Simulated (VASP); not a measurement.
# BaTiO₃: optical spectrum of independent particles, by functional and spin-orbit coupling

BaTiO₃, P4mm (no. 99), 5 atoms in the cell.

| Functional | Spin-orbit coupling | ε at zero frequency, electronic | Refractive index at 1064 nm | Direct gap on the mesh (eV) | Time (s) |
|---|---|---|---|---|---|
| PBE | no | 6.58 | 2.64 | 2.06 | 16 |
| LDA | no | 6.78 | 2.68 | 1.97 | 14 |
| PBEsol | no | 6.70 | 2.66 | 2.02 | 14 |
| r2SCAN | no | 5.80 | 2.46 | 2.46 | 56 |
| RPBE | no | 6.49 | 2.62 | 2.10 | 15 |
| PBE | yes | 6.58 | 2.64 | 2.01 | 102 |

Limits: The 6×6×6 mesh is coarse for a spectrum: peaks stand apart that a denser mesh merges; rows 1, 2, 3, 4, 5: spin-orbit coupling is left out, which can matter with atoms this heavy; the pull between electron and hole is left out; the onset follows the functional's gap, which semilocal functionals usually make too small; ε and the spectrum are means over the tensor's diagonal, which can differ by direction here.

## Input of the first row

INCAR:
```
  PREC = Accurate
  ENCUT = 460
  ISMEAR = 0
  SIGMA = 0.02
  EDIFF = 1E-7
  LASPH = T
  KPAR = 4
  LWAVE = T
  LCHARG = F
  LOPTICS = T
  ALGO = Normal
  NBANDS = 48
  NEDOS = 2000
  CSHIFT = 0.1
  GGA = PE
```

KPOINTS:
```
k-points
0
Gamma
  6 6 6
```

POSCAR:
```
BaTiO3
1.0
    3.9998000000      0.0000000000      0.0000000000
    0.0000000000      3.9998000000      0.0000000000
    0.0000000000      0.0000000000      4.0180000000
Ba Ti O
1 1 3
Direct
    0.0000000000      0.0000000000      0.0000000000
    0.5000000000      0.5000000000      0.4900000000
    0.0000000000      0.5000000000      0.5170000000
    0.5000000000      0.0000000000      0.5170000000
    0.5000000000      0.5000000000      0.0190000000
```

Commands:
```
cat potpaw_PBE.64/Ba_sv/POTCAR potpaw_PBE.64/Ti_sv/POTCAR potpaw_PBE.64/O/POTCAR > POTCAR
mpirun -np 4 vasp_std > vasp.out
```

Changes of the last row against the first:
```
- NBANDS = 48
+ NBANDS = 96
+ LSORBIT = True
+ MAGMOM = 15*0
+ GGA_COMPAT = False
- mpirun -np 4 vasp_std > vasp.out
+ mpirun -np 4 vasp_ncl > vasp.out
```

VASP 6.6.1 took 16 s on 4 cores (Intel Xeon 6975P-C (Granite Rapids)), a shared host.
